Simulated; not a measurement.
TlI built on the zincblende prototype, relaxed with r2SCAN in a plane-wave code. The symmetry is F-43m (No. 216, cubic); a = 7.887 Å in the conventional setting, 61.32 Å³ an atom. Around Tl lie 4 I at 3.42 Å; around I lie 4 Tl at 3.42 Å.

The axes x, y and z are those of this cell:
```xyz
2
Lattice="0.0000 3.9433 3.9433 3.9433 0.0000 3.9433 3.9433 3.9433 0.0000" Properties=species:S:1:pos:R:3 pbc="T T T"
Tl    0.0000    0.0000    0.0000
I     1.9717    1.9717    1.9717
```

Unstrained: PBE gives an indirect gap of 2.626 eV, from W to X; the least direct gap is 2.803 eV at X. r2SCAN gives an indirect gap of 2.951 eV, from W to X; the least direct gap is 3.133 eV at X. With HSE06 the valence top lies at W and the conduction bottom at X, 3.317 eV higher; the smallest vertical gap, at X, is 3.503 eV. Meshes: PBE 6×6×6, r2SCAN 6×6×6, HSE06 4×4×4. Strains are changes of length per length. After each strain the atoms were relaxed again with r2SCAN in this cell and within any symmetry left, so distortions that break it or need a larger cell weren't tested; points keep the names that they have in the unstrained zone. Simulation only: spin-unpolarised, and no claim that this is the phase found in nature.

Problem. For epitaxial +3.69 % in the xy plane, how far does the free direction move, and what happens to the gap?

Solution. The normal strain at zero normal stress is -8.43 %, 2.28 of the in-plane strain with the sign turned. HSE06: the gap goes from 3.317 to 3.137 eV (-0.180 eV).

Problem. Estimate what uniaxial -0.64 % along x, other directions held does to the gap.

Solution. HSE06: the gap goes from 3.317 to 3.292 eV (-0.025 eV).

Problem. One strain changed the r2SCAN stress by xx +0.65, yy +0.65, zz +0.65 GPa (compression positive) and the gap by -0.115 eV (PBE), -0.136 eV (r2SCAN), -0.140 eV (HSE06). Which kind of strain was it, and roughly how large?

Solution. Isotropic -1.87 % on every length. The pattern of the stress gives the kind; the size needs the stiffness, so it is an estimate.

Spin-orbit coupling is left out; in compounds of Pb, Bi, Tl or Hg it can lower a gap by up to about 1 eV, split its edges or invert the bands.

The meshes of the hybrids are coarse, so their gaps aren't converged to the digits shown.

Wall-clock times with 2 atoms in the input: PBE single point (2 runs), 0.58 to 2.6 s each; r2SCAN single point (2 runs), 1.4 to 5.6 s each; HSE06 single point (4 runs), 18 to 71 s each. They ran on 4 threads of AMD EPYC 9R45 (Zen 5), where recorded. This isn't a like-for-like benchmark. Some hosts were shared, and the program was a development build.
